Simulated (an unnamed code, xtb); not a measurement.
## Ligand exchange: C3H7Br + C2H7AlS → C3H8S + C2H6AlBr

Gas-phase species: C3H7Br (1-bromopropane) `CCCBr`, singlet; C2H7AlS `C[CH2][AlH][SH]`, singlet; C3H8S (1-propanethiol) `CCCS`, singlet; C2H6AlBr `C[CH2][AlH][Br]`, singlet. The partners trade Br for SH: C–Br and Al–SH bonds give way to C–SH and Al–Br.

Shapes, held fixed at every level: PBE0-D4/def2-TZVP. Flexible molecules stand in one conformer, not always the lowest. Programs: unnamed code, xtb 6.7.1. Electronic energies: no zero-point or thermal term.

```
               level                    kind  ΔE (kJ/mol)  less CCSD(T)/def2-TZVPP core time (sum over the molecules)
            GFN0-xTB          semi-empirical        +11.9                    +56.8                                  –
       HF/def2-TZVPP            Hartree–Fock        -56.4                    -11.5                                  –
   PBE-D4/def2-TZVPP                     GGA        -42.2                     +2.7                               43 s
r2SCAN-D4/def2-TZVPP                meta-GGA        -45.9                     -1.0                               82 s
  PBE0-D4/def2-TZVPP           global hybrid        -46.9                     -2.0                               50 s
  wB97M-V/def2-TZVPP  range-separated hybrid        -48.9                     -4.0                            3.2 min
  wB97X-V/def2-TZVPP  range-separated hybrid        -48.8                     -3.9                            2.2 min
   B2PLYP/def2-TZVPP           double hybrid        -46.5                     -1.6                               91 s
  CCSD(T)/def2-TZVPP   coupled cluster or CI        -44.9                      0.0                                  –
```

The highest level, CCSD(T)/def2-TZVPP, gives ΔE = -44.9 kJ/mol; the levels span -56.4 to +11.9. They disagree on the sign: 1 of 9 are positive. The column of differences is taken from that level and isn't an error. No measured value is set beside it here. Relativity is left out for Br. Outer-core shells of Br are correlated, in sets that cover them unevenly. Core time is wall time times threads, on shared x86 and Arm servers, and rough.

Cost: wall time, on various AMD EPYC, Arm Neoverse and Intel Xeon processors (where recorded). For example: PBE0-D4/def2-TZVPP single point in the unnamed code (4 runs, 10 to 12 atoms), 1.6 to 8.5 s each on 2 to 4 threads; wB97M-V/def2-TZVPP single point in the unnamed code (4 runs, 10 to 12 atoms), 5.5 to 32 s each on 2 to 4 threads; PBE0-D4/def2-TZVP vibrational analysis in the unnamed code (2 runs, 10 to 11 atoms), 74 s to 6.4 min each on 2 to 4 threads. The times give a sense of scale, and aren't a controlled comparison. Some hosts were shared, and the unnamed code was a development build.
